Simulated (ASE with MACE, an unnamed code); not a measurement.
# A vacancy of Ru at several sites of (20-21) twin boundary in hcp Co with 12 % Ru, 5 of 10 solute atoms at the boundaries (80 atoms)

Aim: make a vacancy of Ru at several sites of (20-21) twin boundary in hcp Co with 12 % Ru, 5 of 10 solute atoms at the boundaries (80 atoms), relax each, and compare their energies.

Program: the unnamed code. Level of theory: Kohn-Sham DFT, PBE, PAW (set soft_2), plane waves. Results are calculated unless marked as measured.

### 1. Starting point

The cell holds 80 atoms: 70 Co and 10 Ru. Its edges and angles: a = 8.520 Å, b = 5.030 Å, c = 21.159 Å, α = 90.0°, β = 90.0°, γ = 98.5°. It derives from Co and Ru. Two grains of Co, mirror images, two boundaries a cell, the joint chosen and relaxed with the MACE-MP-0b2 potential; the cell scaled by Vegard's rule for 10 Ru among 80 atoms, 5 of them put at random on the 26 sites nearest the other grain and the rest on the 26 sites farthest from it; atoms relaxed with that potential at fixed cell. Lattice constants are starting values near those of PBE. Regions: lower grain, 40 atoms (33 Co and 7 Ru); upper grain, 40 atoms (37 Co and 3 Ru).

Limits known from the start: The cell is under 6 Å thick along one periodic direction, so every atom has periodic images of itself close by, which move with it and show among its neighbours and in g(r).

### 2. Single point at the start

The forces at the start show how far the geometry lies from a minimum of this functional.

input.yaml reads:

```yaml
crystal:
  lattice:
    - [8.52022, 0.0, 0.0]
    - [-0.74232, 4.97472, 0.0]
    - [0.0, 0.0, 21.15943]
  atoms:
    - { symbol: Co, position: [0.54273, 0.42929, 0.00171], spin: 1.7 }
    - { symbol: Co, position: [0.79831, 0.24259, 0.00558], spin: 1.7 }
    - { symbol: Co, position: [0.07444, 0.24989, 0.05152], spin: 1.7 }
    - { symbol: Co, position: [0.32996, 0.07624, 0.05728], spin: 1.7 }
    - { symbol: Co, position: [0.60733, 0.17442, 0.09766], spin: 1.7 }
    - { symbol: Co, position: [0.86011, 0.47731, 0.10593], spin: 1.7 }
    - { symbol: Co, position: [0.13341, 0.02634, 0.15134], spin: 1.7 }
    - { symbol: Co, position: [0.38647, 0.34243, 0.15711], spin: 1.7 }
    - { symbol: Ru, position: [0.66351, 0.42438, 0.19762] }
    - { symbol: Co, position: [0.92605, 0.23637, 0.20696], spin: 1.7 }
    - { symbol: Co, position: [0.20147, 0.29507, 0.25024], spin: 1.7 }
    - { symbol: Co, position: [0.45052, 0.1064, 0.25888], spin: 1.7 }
    - { symbol: Ru, position: [0.73309, 0.18875, 0.30285] }
    - { symbol: Co, position: [0.99225, 0.51014, 0.3043], spin: 1.7 }
    - { symbol: Co, position: [0.26634, 0.05986, 0.34849], spin: 1.7 }
    - { symbol: Co, position: [0.51496, 0.37213, 0.35723], spin: 1.7 }
    - { symbol: Ru, position: [0.80557, 0.47568, 0.4025] }
    - { symbol: Co, position: [0.05086, 0.28378, 0.40279], spin: 1.7 }
    - { symbol: Ru, position: [0.31531, 0.30698, 0.45211] }
    - { symbol: Ru, position: [0.57883, 0.11006, 0.45681] }
    - { symbol: Co, position: [0.03903, 0.42146, 0.95048], spin: 1.7 }
    - { symbol: Co, position: [0.2926, 0.23939, 0.95191], spin: 1.7 }
    - { symbol: Co, position: [0.56259, 0.23937, 0.90399], spin: 1.7 }
    - { symbol: Co, position: [0.80802, 0.06301, 0.8988], spin: 1.7 }
    - { symbol: Co, position: [0.10331, 0.17069, 0.85344], spin: 1.7 }
    - { symbol: Co, position: [0.35524, 0.47072, 0.85021], spin: 1.7 }
    - { symbol: Co, position: [0.63154, 0.02052, 0.80702], spin: 1.7 }
    - { symbol: Co, position: [0.88605, 0.33791, 0.80173], spin: 1.7 }
    - { symbol: Co, position: [0.17467, 0.42889, 0.75765], spin: 1.7 }
    - { symbol: Co, position: [0.4217, 0.23636, 0.75198], spin: 1.7 }
    - { symbol: Co, position: [0.69322, 0.29061, 0.70949], spin: 1.7 }
    - { symbol: Ru, position: [0.9555, 0.10593, 0.70159] }
    - { symbol: Co, position: [0.23573, 0.19097, 0.65805], spin: 1.7 }
    - { symbol: Co, position: [0.48584, 0.5089, 0.65416], spin: 1.7 }
    - { symbol: Co, position: [0.76925, 0.05271, 0.61024], spin: 1.7 }
    - { symbol: Co, position: [0.02522, 0.35371, 0.59991], spin: 1.7 }
    - { symbol: Co, position: [0.30463, 0.47365, 0.5603], spin: 1.7 }
    - { symbol: Co, position: [0.55629, 0.29234, 0.55817], spin: 1.7 }
    - { symbol: Co, position: [0.83628, 0.27325, 0.50993], spin: 1.7 }
    - { symbol: Co, position: [0.08054, 0.08173, 0.5028], spin: 1.7 }
    - { symbol: Co, position: [0.54242, 0.93172, 0.00129], spin: 1.7 }
    - { symbol: Co, position: [0.78721, 0.73816, 0.00546], spin: 1.7 }
    - { symbol: Ru, position: [0.08068, 0.74647, 0.05258] }
    - { symbol: Co, position: [0.32971, 0.5656, 0.05731], spin: 1.7 }
    - { symbol: Co, position: [0.60716, 0.67576, 0.0981], spin: 1.7 }
    - { symbol: Co, position: [0.85639, 0.97635, 0.10654], spin: 1.7 }
    - { symbol: Co, position: [0.13475, 0.51627, 0.15244], spin: 1.7 }
    - { symbol: Ru, position: [0.39409, 0.8467, 0.1581] }
    - { symbol: Co, position: [0.67259, 0.92358, 0.20009], spin: 1.7 }
    - { symbol: Co, position: [0.92418, 0.7362, 0.2072], spin: 1.7 }
    - { symbol: Co, position: [0.19908, 0.79657, 0.24991], spin: 1.7 }
    - { symbol: Co, position: [0.45417, 0.60659, 0.25864], spin: 1.7 }
    - { symbol: Co, position: [0.73484, 0.6985, 0.30079], spin: 1.7 }
    - { symbol: Co, position: [0.98957, 0.00665, 0.30677], spin: 1.7 }
    - { symbol: Co, position: [0.26532, 0.56412, 0.34887], spin: 1.7 }
    - { symbol: Co, position: [0.51839, 0.86487, 0.35696], spin: 1.7 }
    - { symbol: Co, position: [0.80574, 0.95688, 0.4048], spin: 1.7 }
    - { symbol: Co, position: [0.06112, 0.78896, 0.40449], spin: 1.7 }
    - { symbol: Co, position: [0.32339, 0.79844, 0.45287], spin: 1.7 }
    - { symbol: Co, position: [0.57681, 0.61736, 0.45579], spin: 1.7 }
    - { symbol: Ru, position: [0.03264, 0.92642, 0.94825] }
    - { symbol: Co, position: [0.2942, 0.73239, 0.95141], spin: 1.7 }
    - { symbol: Co, position: [0.56393, 0.73723, 0.90425], spin: 1.7 }
    - { symbol: Co, position: [0.8124, 0.55549, 0.89944], spin: 1.7 }
    - { symbol: Co, position: [0.10209, 0.66145, 0.85439], spin: 1.7 }
    - { symbol: Co, position: [0.35336, 0.97026, 0.85111], spin: 1.7 }
    - { symbol: Co, position: [0.63285, 0.52104, 0.80702], spin: 1.7 }
    - { symbol: Co, position: [0.88753, 0.83908, 0.80338], spin: 1.7 }
    - { symbol: Co, position: [0.17411, 0.92843, 0.75865], spin: 1.7 }
    - { symbol: Co, position: [0.42166, 0.73691, 0.75199], spin: 1.7 }
    - { symbol: Co, position: [0.69393, 0.79088, 0.71004], spin: 1.7 }
    - { symbol: Ru, position: [0.95631, 0.60729, 0.70176] }
    - { symbol: Co, position: [0.23557, 0.6933, 0.65812], spin: 1.7 }
    - { symbol: Co, position: [0.48679, 0.00759, 0.65411], spin: 1.7 }
    - { symbol: Co, position: [0.7692, 0.55293, 0.61108], spin: 1.7 }
    - { symbol: Co, position: [0.02555, 0.85335, 0.59897], spin: 1.7 }
    - { symbol: Co, position: [0.30691, 0.97353, 0.55928], spin: 1.7 }
    - { symbol: Co, position: [0.55465, 0.78615, 0.55732], spin: 1.7 }
    - { symbol: Co, position: [0.82733, 0.7742, 0.51065], spin: 1.7 }
    - { symbol: Co, position: [0.0809, 0.58565, 0.50256], spin: 1.7 }
magnetization:
  spin_polarized: true
kpoints:
  mp_grid: { grid: [2, 3, 1] }
hamiltonian:
  xc: pbe
scf:
  occupations: { method: fermi_dirac, width: 0.1 }
  lower_state_search: "off"
output:
  forces: true
```

Launch:

```bash
$ dft run input.yaml --threads 6 --pin off --max-ram 102400MiB --backend cuda --events-out ev --progress --plain --runs-dir out
```

Numbers of over 12 decimals in the logs are rounded to 6 here.

Output:

```text
[...]
Pseudopotentials: kind: paw
Pseudopotential: Co, paw, valence charge 17, recommended cutoff 420 eV (normal), Co.paw
Pseudopotential: Ru, paw, valence charge 16, recommended cutoff 420 eV (normal), Ru.paw
[... 5 lines on functional and potentials left out ...]
concurrent solve slots: 4 of 6 are kept, ahead of what memory takes: no pass of the eigensolver takes more rounds on 4
device memory: the entry about to start is reckoned to put 23.7 GiB on a device that reports 78.6 GiB free
GPU FFT provider: cuFFT
GPU libraries: cuBLAS 13.8.2, cuFFT 12.4.0, cuSOLVER 12.3.4
Crystal: 80 atoms, lattice volume = 896.857 Å³
Basis set: ecut = 420 eV, 17613 PW (Γ), exchange–correlation on 120×72×288 points (8 copies of the dense FFT grid, shifted against one another)
Bands: 882, of which v1, the nominal top of the filled ones, is band 675 counted from 1 (674 counted from 0)
Symmetry: 1 space group operations
Space group: P1 (ITA 1), of the structure as read, at distance tolerance 9.6e-5 Å
Magnetic group: BNS 1.1 (UNI 1), of the structure as read, at distance tolerance 9.6e-5 Å
k-points: 4 of 6 (time reversal used)
[... 5 lines on functional and potentials left out ...]
Initial density: superposition of atomic densities (chi_scale 0.1, normalization cell)
Starting moments: Σ|m| = 119 μB on 70 of 80 sites
Initial wavefunctions: pseudopotential atomic-orbital guess
GPU buffer pool allocated for 311040 grid points (all kernels)
GPU transforms: local potential and band sums: pruned to the plane-wave sphere, on 60×36×144
[...]
SCF iter   1: F=—  HF=-417658.217262 eV  |F-HF|=—  |Δ(HF+E_count)|=         —  Δρ=1.15e-1 (↑9.07e-2 ↓1.15e-1)  dr2=9.43e2  dr2_m=1.48e1  M=79.621 μB ∫|m|=86.409 μB  β_m=0.30  ethr=3.10e-3  ⟨swp⟩=4.0  Hψ=20731  notcnv=0  defer=554
preconditioner: auto → Kerker (q_TF=auto, 2.921 Å⁻¹)  [metal: Δε(μ)=0.004 eV  Ē_g=8.026 eV  σ=0.100 eV  W_gap=0.01  n_scr=374 (ndim 8)  ℏωp=33.0 eV  f_vac=0.000  D(μ)=93.48/eV (n_scr^D=1252)]
spin=Collinear: Kerker preconditioning applied to the charge; magnetization (m = ρ↑ − ρ↓) channel mixes plain (no charge-response kernel on spin).
SCF iter   2: F=—  HF=-417614.117984 eV  |F-HF|=—  |Δ(HF+E_count)|=    4.41e1  Δρ=7.03e-2 (↑4.02e-2 ↓7.03e-2)  dr2=5.83e1  dr2_m=3.70e0  M=101.627 μB ∫|m|=105.390 μB  β_m=0.30  ethr=3.10e-3  ⟨swp⟩=2.1  Hψ=13725  notcnv=0  defer=893
SCF iter   3: F=—  HF=-417609.553467 eV  |F-HF|=—  |Δ(HF+E_count)|=    4.56e0  Δρ=5.16e-2 (↑1.84e-2 ↓5.16e-2)  dr2=3.99e1  dr2_m=4.26e0  M=99.349 μB ∫|m|=104.515 μB  β_m=0.30  ethr=3.10e-3  ⟨swp⟩=2.0  Hψ=9723  notcnv=0  defer=867
[...]
SCF iter  11: F=—  HF=-417609.554750 eV  |F-HF|=—  |Δ(HF+E_count)|=   2.06e-2  Δρ=6.55e-3 (↑6.55e-3 ↓6.19e-3)  dr2=5.07e-2  dr2_m=3.26e-1  M=106.189 μB ∫|m|=114.733 μB  β_m=0.30  ethr=1.16e-5  ⟨swp⟩=1.0  Hψ=6688  notcnv=0  defer=851
Mixer restart at iter 11: flushing history
spin-set hold released at iteration 11 (site moments contracting): the magnetisation degrees of freedom join the quasi-Newton model from the next iteration; the mixer history was flushed
SCF iter  12: F=—  HF=-417609.575514 eV  |F-HF|=—  |Δ(HF+E_count)|=   2.08e-2  Δρ=6.01e-3 (↑5.62e-3 ↓6.01e-3)  dr2=1.29e-1  dr2_m=2.57e-1  M=106.683 μB ∫|m|=115.386 μB  β_m=0.65  ethr=3.76e-6  ⟨swp⟩=2.0  Hψ=8090  notcnv=0  defer=851
SCF iter  13: F=—  HF=-417609.665228 eV  |F-HF|=—  |Δ(HF+E_count)|=   8.97e-2  Δρ=9.35e-3 (↑5.20e-3 ↓9.35e-3)  dr2=1.26e0  dr2_m=1.96e-1  M=107.364 μB ∫|m|=116.366 μB  β_m=0.32  ethr=3.76e-6  ⟨swp⟩=2.0  Hψ=12098  notcnv=0  defer=851  recentre
[...]
SCF iter  37: F=—  HF=-417609.643860 eV  |F-HF|=—  |Δ(HF+E_count)|=   2.01e-8  Δρ=4.06e-6 (↑2.10e-6 ↓4.06e-6)  dr2=2.43e-7  dr2_m=2.86e-8  M=109.389 μB ∫|m|=118.993 μB  β_m=0.23  ethr=5.01e-11  ⟨swp⟩=1.0  Hψ=6198  notcnv=0  defer=858
SCF iter  38: F=-417609.643860 eV  HF=-417609.643860 eV  |F-HF|=7.68e-8  |Δ(HF+E_count)|=   3.03e-9  Δρ=2.09e-6 (↑1.16e-6 ↓2.09e-6)  dr2=8.26e-8  dr2_m=1.45e-8  M=109.389 μB ∫|m|=118.993 μB  ethr=7.41e-12  ⟨swp⟩=1.0  Hψ=13286  notcnv=0
SCF 1 converged in 38 iterations: F = -417609.643860 eV  dr2 = 8.26e-8
[...]
SCF converged after 38 iterations
Magnetization: 109.3893 μB (729.6946 up, 620.3054 down)
Absolute magnetization: 119.0196 μB (∫|ρ↑−ρ↓|, with the PAW one-centre terms)
Spin contamination: 2.3685 ħ² per cell (⟨S²⟩ above its minimum at these occupations)
Per-site moments (μB) at R_I (Å): [(1.704899, 0.946438), (1.807136, 0.996049), (1.629384, 0.965937), (1.538994, 0.975908), (1.488266, 0.989557), (1.431958, [...]
Free energy (F): -417609.643860 eV
Harris-Foulkes:  -417609.643860 eV  (|F-HF|=7.68e-8)
Internal energy: -417606.378971 eV  (E = F + TS)
E sigma→0 (E₀):  -417608.011416 eV
Entropy (-TS):   -3.264889 eV (-40.811 meV/atom)
Fermi energy:    19.422268 eV
--- Per-component energies (eV) ---
[...]
Σ components = -417609.643860   (vs F -417609.643860, Δ=0.00e0)
--- Forces (eV/Å), atoms counted from 1 ---
  atom   1  Co    -0.04100785     0.03569706     0.14408527
  atom   2  Co    -0.13589271    -0.13565722     0.01254332
  atom   3  Co     0.13522098    -0.10171763     0.20859034
  atom   4  Co    -0.01554906     0.05024876     0.08770225
[...]
atom  80  Co     0.03518262    -0.03261042     0.09809519
  max |Σ_I F_I| component: 8.08e-6 eV/Å
```

The job ended after 11 s (1 × NVIDIA H100 80GB HBM3 with 6 threads of AMD EPYC 7R13 (Zen 3), shared host; peak memory 1.5 GiB; 28 s of CPU time).

That memory is the host's; the program planned 23.7 GiB on the GPU.

The r.m.s. force at the start is 0.16 eV/Å.

### 3. Relaxation

With the cell held, the atoms are moved downhill towards a nearby minimum.

input.yaml reads:

```yaml
crystal:
  lattice:
    - [8.52022, 0.0, 0.0]
    - [-0.74232, 4.97472, 0.0]
    - [0.0, 0.0, 21.15943]
  atoms:
    [... the 80 atom lines of step 2 ...]
magnetization:
  spin_polarized: true
kpoints:
  mp_grid: { grid: [2, 3, 1] }
hamiltonian:
  xc: pbe
scf:
  occupations: { method: fermi_dirac, width: 0.1 }
  lower_state_search: "off"
output:
  forces: true
relax:
  f_tol: 0.05
  max_steps: 150
```

Output:

```text
[...]
GPU FFT provider: cuFFT
GPU libraries: cuBLAS 13.8.2, cuFFT 12.4.0, cuSOLVER 12.3.4
Crystal: 80 atoms, lattice volume = 896.857 Å³
Basis set: ecut = 420 eV, 17613 PW (Γ), exchange–correlation on 120×72×288 points (8 copies of the dense FFT grid, shifted against one another)
Bands: 882, of which v1, the nominal top of the filled ones, is band 675 counted from 1 (674 counted from 0)
Symmetry: 1 space group operations
[...]
k-points: 4 of 6 (time reversal used)
[...]
Starting moments: Σ|m| = 119 μB on 70 of 80 sites
[...]
GPU buffer pool allocated for 311040 grid points (all kernels)
[...]
SCF iter   1: F=—  HF=-417658.217270 eV  |F-HF|=—  |Δ(HF+E_count)|=         —  Δρ=1.15e-1 (↑9.07e-2 ↓1.15e-1)  dr2=9.43e2  dr2_m=1.48e1  M=79.621 μB ∫|m|=86.409 μB  β_m=0.30  ethr=3.10e-3  ⟨swp⟩=4.0  Hψ=20731  notcnv=0  defer=554
[...]
SCF iter   3: F=—  HF=-417609.553470 eV  |F-HF|=—  |Δ(HF+E_count)|=    4.56e0  Δρ=5.16e-2 (↑1.84e-2 ↓5.16e-2)  dr2=3.99e1  dr2_m=4.26e0  M=99.349 μB ∫|m|=104.515 μB  β_m=0.30  ethr=3.10e-3  ⟨swp⟩=2.0  Hψ=9723  notcnv=0  defer=867
[...]
SCF iter  11: F=—  HF=-417609.554694 eV  |F-HF|=—  |Δ(HF+E_count)|=   2.05e-2  Δρ=6.55e-3 (↑6.55e-3 ↓6.19e-3)  dr2=5.07e-2  dr2_m=3.26e-1  M=106.189 μB ∫|m|=114.733 μB  β_m=0.30  ethr=1.16e-5  ⟨swp⟩=1.0  Hψ=6688  notcnv=0  defer=851
[...]
SCF iter  13: F=—  HF=-417609.640008 eV  |F-HF|=—  |Δ(HF+E_count)|=   7.46e-2  Δρ=9.35e-3 (↑5.20e-3 ↓9.35e-3)  dr2=1.26e0  dr2_m=1.96e-1  M=107.363 μB ∫|m|=116.365 μB  β_m=0.32  ethr=3.76e-6  ⟨swp⟩=2.0  Hψ=12098  notcnv=0  defer=856  recentre
[...]
SCF iter  27: F=—  HF=-417609.643868 eV  |F-HF|=—  |Δ(HF+E_count)|=   7.40e-6  Δρ=1.37e-4 (↑4.65e-5 ↓1.37e-4)  dr2=2.88e-4  dr2_m=2.48e-5  M=109.387 μB ∫|m|=118.991 μB  β_m=0.28  ethr=4.63e-9  ⟨swp⟩=2.8  Hψ=14013  notcnv=0  recentre
SCF iter  28: F=-417609.643835 eV  HF=-417609.643862 eV  |F-HF|=2.67e-5  |Δ(HF+E_count)|=   6.11e-6  Δρ=4.39e-5 (↑2.27e-5 ↓4.39e-5)  dr2=2.94e-5  dr2_m=4.33e-6  M=109.382 μB ∫|m|=118.987 μB  ethr=4.63e-9  ⟨swp⟩=2.0  Hψ=16015  notcnv=0
SCF 1 converged in 28 iterations: F = -417609.643835 eV  dr2 = 2.94e-5
[...]
relax step   1: F+E_penalty+E_count = -417609.64383523 eV  Δ(F+E_penalty+E_count) = +0.000e0 eV  max|allowed force component| = 7.870e-1 eV/Å  Δτ_max = 0.0000 Å  (28 SCF iters, dr2 threshold 6.25e-5 eV, accepted)
[... from here on, the SCF cycles and remarks between the steps are left out ...]
relax step   2: F+E_penalty+E_count = -417609.85208783 eV  Δ(F+E_penalty+E_count) = -2.083e-1 eV  max|allowed force component| = 4.025e-1 eV/Å  Δτ_max = 0.0417 Å  (12 SCF iters, dr2 threshold 3.87e-5 eV, accepted)
relax step   3: F+E_penalty+E_count = -417610.00035956 eV  Δ(F+E_penalty+E_count) = -1.483e-1 eV  max|allowed force component| = 1.721e-1 eV/Å  Δτ_max = 0.2000 Å  (22 SCF iters, dr2 threshold 1.01e-5 eV, accepted)
relax step   4: F+E_penalty+E_count = -417610.11881255 eV  Δ(F+E_penalty+E_count) = -1.185e-1 eV  max|allowed force component| = 1.667e-1 eV/Å  Δτ_max = 0.2000 Å  (23 SCF iters, dr2 threshold 5.41e-6 eV, accepted)
relax step   5: F+E_penalty+E_count = -417610.18422866 eV  Δ(F+E_penalty+E_count) = -6.542e-2 eV  max|allowed force component| = 2.502e-1 eV/Å  Δτ_max = 0.1986 Å  (23 SCF iters, dr2 threshold 5.08e-6 eV, accepted)
relax step   6: F+E_penalty+E_count = -417610.25396028 eV  Δ(F+E_penalty+E_count) = -6.973e-2 eV  max|allowed force component| = 1.378e-1 eV/Å  Δτ_max = 0.0604 Å  (13 SCF iters, dr2 threshold 5.88e-5 eV, accepted)
relax step   7: F+E_penalty+E_count = -417610.34813580 eV  Δ(F+E_penalty+E_count) = -9.418e-2 eV  max|allowed force component| = 6.524e-2 eV/Å  Δτ_max = 0.1507 Å  (21 SCF iters, dr2 threshold 5.76e-6 eV, accepted)
relax step   8: F+E_penalty+E_count = -417610.32868963 eV  Δ(F+E_penalty+E_count) = +1.945e-2 eV  max|allowed force component| = 1.638e-1 eV/Å  Δτ_max = 0.1471 Å  (30 SCF iters, rejected (line search))
relax step   9: F+E_penalty+E_count = -417610.36055353 eV  Δ(F+E_penalty+E_count) = -1.242e-2 eV  max|allowed force component| = 3.227e-2 eV/Å  Δτ_max = 0.0571 Å  (27 SCF iters, accepted)
SCF converged after 27 iterations
Magnetization: 108.3643 μB (729.1822 up, 620.8178 down)
Absolute magnetization: 118.1808 μB (∫|ρ↑−ρ↓|, with the PAW one-centre terms)
[...]
Per-site moments (μB) at R_I (Å): [(1.739886, 0.926298), (1.671978, 0.982319), (1.548980, 1.020427), (1.564520, 0.992697), (1.401092, 0.990709), [...]
Free energy (F): -417610.360554 eV
[...]
Internal energy: -417607.212697 eV  (E = F + TS)
E sigma→0 (E₀):  -417608.786625 eV
Entropy (-TS):   -3.147857 eV (-39.348 meV/atom)
Fermi energy:    19.406810 eV
[...]
Σ components = -417610.360554   (vs F -417610.360554, Δ=0.00e0)
--- Forces (eV/Å), atoms counted from 1 ---
  atom   1  Co    -0.02002851    -0.02730530     0.01691459
  atom   2  Co    -0.00790171    -0.00936705    -0.00287072
  atom   3  Co    -0.00151325     0.00807748    -0.00024097
  atom   4  Co     0.00370131     0.00949420     0.01269607
[...]
atom  80  Co     0.00299862     0.02658435     0.01276430
  max |Σ_I F_I| component: 3.07e-5 eV/Å
--- Relaxed structure (9 steps of the walk, 8 accepted, 0 SCFs on fresh bases) ---
  F+E_penalty+E_count = -417610.36055353 eV   max|allowed force component| = 3.227e-2 eV/Å
  atoms:
    - { symbol: Co, position: [0.570805, 0.388235, -0.000457191] }
    - { symbol: Co, position: [0.819820, 0.182723, 0.014201] }
    - { symbol: Co, position: [0.101471, 0.239169, 0.051784] }
    - { symbol: Co, position: [0.357592, 0.061873, 0.053886] }
[...]
- { symbol: Co, position: [0.054362, 0.649634, 0.502103] }
```

Run time: 58 s. Hardware: 1 × NVIDIA H100 80GB HBM3 with 6 threads; peak memory 1.7 GiB; 2.7 min of CPU time.

That memory is the host's; the program planned 23.7 GiB on the GPU.

The relaxation converged after 9 steps, 0.717 eV below its start, with a largest force component of 0.032 eV/Å.

[end of part 1 of 4]

[Logs are printed without paths, hosts, clocks, repeated set-up lines and the standing remarks that a program may print on its own settings, such as how far it seeks lower states.]

[Hosts, paths, dates, database ids (printed as entryN), source tags and the programs' standing remarks are cut or masked in the printed files.]
